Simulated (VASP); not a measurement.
Pd3Au:

```xyz
4
Lattice="-2.5435 2.5435 2.5435 2.5435 -2.5435 2.5435 2.5435 2.5435 -2.5435" Properties=species:S:1:pos:R:3 pbc="T T T"
Pd    2.5435    0.0000    0.0000
Pd    0.0000    2.5435    0.0000
Pd    0.0000    0.0000    2.5435
Au    0.0000    0.0000    0.0000
```

The cell was built by a generator and needn't be a form met in nature.

| Quantity | Value |
| --- | --- |
| Program | VASP 6.6.1 |
| Task | relaxation of cell and atoms |
| Functional | PBE |
| Potentials or basis | VASP PAW PBE potentials, release 64 (Pd, Au) |
| Cutoff | 600 eV |
| k mesh | 7 × 7 × 7 |
| Occupations | methfessel-paxton, width 0.1 eV |
| Spin | no spin polarisation |

At the start: pressure 19.8 GPa; volume 16.46 Å³/atom.

**Question.** How do energy, volume and symmetry change on relaxing?

**Answer.** Over 17 steps the energy falls by 115.0 meV/atom and the volume is 18.57 Å³/atom (+12.8 %); space group Im-3m (No. 229, to 0.05 Å).

The path:
```tsv
step	energy change (eV)	largest force (eV/Å)	pressure (GPa)	volume (Å³)
1	0.0000	0.0000	19.82	65.82
2	0.1039	0.0000	-11.71	87.18
3	-0.4595	0.0000	-0.43	74.63
4	-0.4599	0.0000	-0.13	74.40
5	-0.4600	0.0000	0.14	74.23
6	-0.4600	0.0000	0.13	74.23
7	-0.4600	0.0000	0.12	74.23
8	-0.4600	0.0000	0.12	74.23
9	-0.4600	0.0000	0.13	74.23
10	-0.4600	0.0000	0.12	74.23
11	-0.4600	0.0000	0.13	74.23
12	-0.4600	0.0000	0.13	74.23
13	-0.4600	0.0000	0.12	74.23
14	-0.4600	0.0000	0.12	74.23
15	-0.4600	0.0000	0.11	74.24
16	-0.4600	0.0000	0.10	74.25
17	-0.4600	0.0000	0.08	74.26
```

Final structure:
```
CELL_PARAMETERS angstrom
-2.64789 2.64789 2.64789
2.64789 -2.64789 2.64789
2.64789 2.64789 -2.64789
ATOMIC_POSITIONS crystal
Pd 0.00000 0.50000 0.50000
Pd 0.50000 0.00000 0.50000
Pd 0.50000 0.50000 0.00000
Au 0.00000 0.00000 0.00000
```

Cost: the PBE cell relaxation behind this (4 atoms in its input) needed 3.1 min of wall time on one MPI rank of AMD EPYC 9R45 (Zen 5). Command: `mpirun -np 1 vasp_std > vasp.out`. The host was shared with other jobs, which can slow a run.
